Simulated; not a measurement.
## Kick test of a cell of TiRuN₂

The cell was found from a proposed guess, not taken from experiment.

Method: DFT PBE, scalar-relativistic, plane waves, PAW. Cutoff 420 eV; k points 12×12×8 on the computed 4-atom cell (Γ-centred); Gaussian smearing, width 0.10 eV; no spin polarisation.

The cell below (4 atoms, space group P-4m2 (No. 115)) is relaxed within its symmetry.

```cif
data_structure
_symmetry_space_group_name_H-M 'P 1'
_symmetry_Int_Tables_number 1
_cell_length_a 3.2466
_cell_length_b 3.2466
_cell_length_c 4.5391
_cell_angle_alpha 90.000
_cell_angle_beta 90.000
_cell_angle_gamma 90.000
_cell_volume 47.84
loop_
_atom_site_label
_atom_site_type_symbol
_atom_site_fract_x
_atom_site_fract_y
_atom_site_fract_z
_atom_site_occupancy
Ti1 Ti 0.00000 0.00000 0.00000 1
Ru1 Ru 0.50000 0.50000 0.50000 1
N1 N 0.50000 0.00000 0.75583 1
N2 N 0.00000 0.50000 0.24417 1
```

For the test a repeat of it with 8 atoms (edges 3.25, 4.54, 6.49 Å) was strained at random (σ = 1.5 % a component), the atoms were moved at random (σ = 0.10 Å), and all was relaxed again on a coarse 6×6×4 mesh (in the run’s order of axes) with 0.20 eV smearing, with no symmetry imposed.

Question: Does it come back?

Answer: It returns, within 1 meV/atom of the unmoved cell on that mesh and with the same symmetry when read at 0.1 Å (P1 at 0.01 Å, so small strains and shifts remain). So it is stable against the distortions that fit this cell and that this random move excites. Modes that don't fit the cell aren't tested.

Wall times, where recorded: PBE single point (8 atoms), 15 s; PBE cell relaxation (2 runs, 4 to 8 atoms), 94 s to 4.1 min each. They ran on one thread of Intel Xeon at 2.7 GHz. Launch command: `dft run input.yaml --threads 1 --pin off --max-ram 2560MiB --backend cpu --events-out ev --progress --plain --runs-dir out`. The times give a sense of scale, and aren't a controlled comparison. The hosts were shared, and the program was a development build.
